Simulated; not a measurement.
The system is TiSe.

```
Ti Se
1.0
     3.20359    0.00000    0.00000
     0.00000    3.20359    0.00000
     0.00000    0.00000    3.20359
Ti Se
1 1
Cartesian
  0.0000 0.0000 0.0000
  1.6018 1.6018 1.6018
```

The cell was built by a generator and needn't be a form met in nature.

A run of the program on this cell left the log below. Logs are shortened: lines on timing, memory, paths and dates and some standing lists are left out, and cuts for length are marked.

```text
Warning: RAYON_NUM_THREADS=2 ignored (pool sized by the plan → 2); use --threads N
Engine: dft, aarch64-unknown-linux-gnu
Pseudopotentials: kind: paw
Pseudopotential: Ti, paw, valence charge 12, recommended cutoff 420 eV (normal), Ti.paw
Pseudopotential: Se, paw, valence charge 16, recommended cutoff 420 eV (normal), Se.paw
Functional definition: PBE
  parameter kappa = 0.804
  parameter beta = 0.06672455060314922
  exchange = pbe_x(kappa = kappa, mu = beta*pi^2/3)
  correlation = pbe_c(beta = beta)
Crystal: 2 atoms, lattice volume = 32.878 Å³
Basis set: ecut = 420 eV, 619 PW (Γ), exchange–correlation on 48×48×48 points (8 copies of the dense FFT grid, shifted against one another)
Bands: 18, of which v1, the nominal top of the filled ones, is band 14 counted from 1 (13 counted from 0)
Symmetry: 48 space group operations
Space group: Pm-3m (ITA 221), of the structure as read, at distance tolerance 3.2e-5 Å
k-points: 35 of 512
Non-local potential: Ti, projectors of the file, l = 0: 3, l = 1: 2, l = 2: 3, l = 3: 1
Non-local potential: Se, projectors of the file, l = 0: 2, l = 1: 2, l = 2: 3, l = 3: 1
PAW form: soft (Blöchl's): semilocal exchange-correlation on the pseudo side does not see the compensation charge
PAW one-centre angular grid: Ti, 590 points (default); XC on 64 Gauss nodes
PAW one-centre angular grid: Se, 590 points (default); XC on 64 Gauss nodes
Initial density: superposition of atomic densities (neutral atoms: chi_scale 0, normalization atom), corrected by the library's trained network
Initial wavefunctions: pseudopotential atomic-orbital guess
Functional: x = pbe(κ = 0.804, μ = 0.2195149727645171), c = pbe(β = 0.06672455060314922)
SCF iter   1: F=—  HF=-7970.454337 eV  |F-HF|=—  |Δ(HF+E_count)|=         —  Δρ=5.94e-3  dr2=1.23e-2  ethr=1.77e-3  ⟨swp⟩=5.1  Hψ=2563  notcnv=0
preconditioner: auto → none  [metal: Δε(μ)=0.105 eV  Ē_g=7.398 eV  σ=0.050 eV  W_gap=0.43  n_scr=6 (ndim 8)  ℏωp=20.5 eV  f_vac=0.000  D(μ)=0.76/eV (n_scr^D=6)  sad-step TF]
SCF iter   2: F=—  HF=-7970.453577 eV  |F-HF|=—  |Δ(HF+E_count)|=   7.60e-4  Δρ=3.77e-3  dr2=5.87e-3  ethr=4.40e-5  ⟨swp⟩=2.0  Hψ=1023  notcnv=0
SCF iter   3: F=—  HF=-7970.452805 eV  |F-HF|=—  |Δ(HF+E_count)|=   7.72e-4  Δρ=4.51e-4  dr2=6.73e-5  ethr=2.10e-5  ⟨swp⟩=2.0  Hψ=807  notcnv=0
[... 41 lines left out ...]
SCF converged after 7 iterations
Free energy (F): -7970.452806 eV
Harris-Foulkes:  -7970.452806 eV  (|F-HF|=9.09e-13)
Internal energy: -7970.446367 eV  (E = F + TS)
E sigma→0 (E₀):  -7970.449586 eV
Entropy (-TS):   -0.006439 eV (-3.220 meV/atom)
Fermi energy:    15.316187 eV
--- Per-component energies (eV) ---
  E_band       = -429.984100
  E_kinetic    = 393.962454
  E_local      = -2681.137343  (includes V_loc(G=0)·N_el)
  E_nonlocal   = -586.072679
  E_hartree    = 1309.479124
  E_xc         = -203.474365
  E_vxc        = -222.678030  (∫ρ·V_xc dr)
  E_paw        = -2959.669759  (= ΣΔE_a)
  E_vpaw       = 46.983714  (= ΣTr[D̂ρ^β])
  E_aug_tail   = -0.000464  (compensation charges beyond the density's cutoff)
  E_ewald      = -3243.533336
  E_smearing   = -0.006439  (= −TS)
  E_closure    = -0.000000  (closes the sum)
  Σ components = -7970.452806   (vs F -7970.452806, Δ=0.00e0)
--- Forces (eV/Å), atoms counted from 1 ---
  atom   1  Ti    -0.00000000     0.00000000    -0.00000000
  atom   2  Se    -0.00000000    -0.00000000     0.00000000
  max |Σ_I F_I| component: 7.23e-30 eV/Å
--- Stress (GPa, compression-positive) ---
        0.035974       0.000000      -0.000000
        0.000000       0.035974       0.000000
       -0.000000       0.000000       0.035974
  P = ⅓ Tr σ = 0.0360 GPa (0.360 kbar)
--- Band table (eV; the first three rows and the last of 35) ---
  k-point 0: bands = ["-42.0517", "-33.2412", "-33.2412", "-33.2391", "-33.2391", "-33.2391", "-18.2613", "-18.2613", "-18.2613", "-0.5950", "13.5095", "13.5095", "13.6427", "13.6427", "13.6427", "16.6477", "16.6477", "16.6477"]
  k-point 1: bands = ["-42.0498", "-33.2411", "-33.2403", "-33.2393", "-33.2393", "-33.2390", "-18.2857", "-18.2589", "-18.2589", "-0.4280", "11.7398", "13.4870", "13.4870", "13.6139", "14.6453", "16.6743", "16.9294", "16.9294"]
  k-point 2: bands = ["-42.0450", "-33.2411", "-33.2399", "-33.2399", "-33.2390", "-33.2382", "-18.3443", "-18.2531", "-18.2531", "0.0246", "9.6573", "13.1681", "13.1681", "13.8879", "15.6311", "16.7396", "17.6296", "17.6296"]
  k-point 34: bands = ["-42.0124", "-33.2423", "-33.2423", "-33.2423", "-33.2320", "-33.2320", "-18.3735", "-18.3735", "-18.3735", "2.9513", "9.0755", "9.0755", "9.0755", "17.5725", "17.5725", "17.7293", "17.7293", "17.7293"]
--- Relaxed structure (2 steps of the walk, 2 accepted, 1 SCFs on fresh bases) ---
  F+E_penalty+E_count = -7970.45280580 eV   max|allowed force component| = 1.578e-30 eV/Å   (the final SCF, on the basis selected at the relaxed cell)
  cell:  # Å, volume = 32.8538 Å³
    - [3.202789203153091, 0.0, 8.024708101613482e-36]
    - [0.0, 3.202789203153091, 0.0]
    - [0.0, 0.0, 3.202789203153091]
  atoms:
    - { symbol: Ti, position: [4.892404462170201e-38, -4.8924044621702e-39, 2.4462022310851e-39] }
    - { symbol: Se, position: [0.49999999999999994, 0.49999999999999994, 0.49999999999999994] }
```

Problem. Write the input and the command behind it.

Solution. Relaxation of cell and atoms with PBE, no spin polarisation. The files as run (others can give the same):

input.yaml
```yaml
crystal:
  lattice:
    - [3.20359, 0.0, 0.0]
    - [0.0, 3.20359, 0.0]
    - [0.0, 0.0, 3.20359]
  atoms:
    - { symbol: Ti, position: [0.0, 0.0, 0.0] }
    - { symbol: Se, position: [0.5, 0.5, 0.5] }
hamiltonian:
  xc: pbe
  pseudopotentials: { kind: paw }
kpoints:
  mp_grid: { grid: [8, 8, 8] }
scf:
  occupations: { method: fermi_dirac, width: 0.05 }
output:
  forces: true
  stress: true
  eigenvalues: true
relax:
  f_tol: 0.01
  max_steps: 40
  cell: { stress_tol: 0.05 }
```

Potentials or basis: built-in PAW.
The run is started by
```console
$ dft run input.yaml --threads 2 --pin off --max-ram 5632MiB --backend cpu --events-out ev --progress --plain --runs-dir out
```

Caveat: the plane-wave basis is chosen anew once the cell has moved, so the energies of steps on either side of that aren't comparable.

Cost: the PBE cell relaxation behind this (2 atoms in its input) needed 2.8 s (wall time) on 2 threads of Arm Neoverse V1, with a peak memory of 0.32 GiB. The host was shared with other jobs. The program was a development build.
